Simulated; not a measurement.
Electronic bands of the HfB2 (1 0 1) slab, simulated with the program.

Miller indices refer to the conventional cell of P6/mmm (No. 191), a = 3.145 Å, b = 3.145 Å, c = 3.487 Å, α = 90.00°, β = 90.00°, γ = 120.00°.

The slab has 15 planes, was cut to end in Hf at the top (+c) and B at the bottom, and its atoms stand where a relaxation without spin-orbit coupling left them. Listed are levels within 1.2 eV of the Fermi level, the 22 nearest at most. Weights are Löwdin projections on the datasets' atomic orbitals, as shares of the full norm: they are low for levels that spill into the vacuum or into shells that a dataset lacks. Two planes next to each face count as outer, 4 of 15 in all, so a level spread evenly over the slab has a weight near 0.27.

```yaml
crystal:
  lattice:
    - [3.14517, 0.00000, 0.00000]
    - [-1.57258, 4.42476, 0.00000]
    - [0.00000, 0.00000, 25.37500]
  atoms:
    - { symbol: B, position: [0.29063, 0.58113, 0.30444] }
    - { symbol: B, position: [0.40774, 0.81529, 0.35422] }
    - { symbol: Hf, position: [0.68255, 0.36475, 0.36265] }
    - { symbol: B, position: [0.96657, 0.93296, 0.37993] }
    - { symbol: B, position: [0.09529, 0.19049, 0.43605] }
    - { symbol: Hf, position: [0.37722, 0.75439, 0.45042] }
    - { symbol: B, position: [0.65932, 0.31860, 0.46370] }
    - { symbol: B, position: [0.78570, 0.57142, 0.52085] }
    - { symbol: Hf, position: [0.06847, 0.13700, 0.53524] }
    - { symbol: B, position: [0.34853, 0.69716, 0.54893] }
    - { symbol: B, position: [0.47541, 0.95089, 0.60507] }
    - { symbol: Hf, position: [0.75864, 0.51707, 0.62063] }
    - { symbol: B, position: [0.03841, 0.07666, 0.63369] }
    - { symbol: B, position: [0.16746, 0.33559, 0.68869] }
    - { symbol: Hf, position: [0.45687, 0.91420, 0.70123] }
```

These are results of DFT PBE, scalar-relativistic, plane waves, PAW, not measurements.

Cutoff 420 eV; k points 12×8×1 on the computed 15-atom cell (Γ-centred); Gaussian smearing, width 0.10 eV; no spin polarisation. A dipole correction removes the field between periodic images along c.

Command
```bash
dft run input.yaml --threads 4 --pin off --max-ram 10240MiB --backend cpu --events-out ev --progress --plain --runs-dir out
```

3.4 min on 4 threads of Arm Neoverse V1 (shared host), peak memory 2.5 GiB

Levels at k1 (0.500, 0.000), in eV from the Fermi level, with weights (averaged over levels within 1.5 meV, which needn't be degenerate by symmetry):
```tsv
level	outer two planes of both faces
-0.942	0.85
-0.561	0.63
-0.302	0.73
0.970	0.74
```

Levels at Γ (0.000, 0.000), in eV from the Fermi level, with weights (averaged over levels within 1.5 meV, which needn't be degenerate by symmetry):
| level | outer two planes of both faces |
| --- | --- |
| -0.880 | 0.43 |
| -0.742 | 0.68 |
| -0.086 | 0.69 |
| 0.269 | 0.72 |

Levels at k2 (0.000, 0.500), in eV from the Fermi level, with weights (averaged over levels within 1.5 meV, which needn't be degenerate by symmetry):
| level | outer two planes of both faces |
| --- | --- |
| -0.976 | 0.53 |
| -0.562 | 0.50 |
| 0.156 | 0.53 |
| 0.416 | 0.50 |
| 0.618 | 0.71 |
| 1.025 | 0.45 |

Bands cross the Fermi level. 8 of the listed levels have a weight of 0.6 or more on the outer planes; the nearest to the Fermi level is at -0.09 eV at Γ. The work function of the top face is 3.30 eV. Spin-orbit coupling is left out, which matters for the bands of heavy elements.
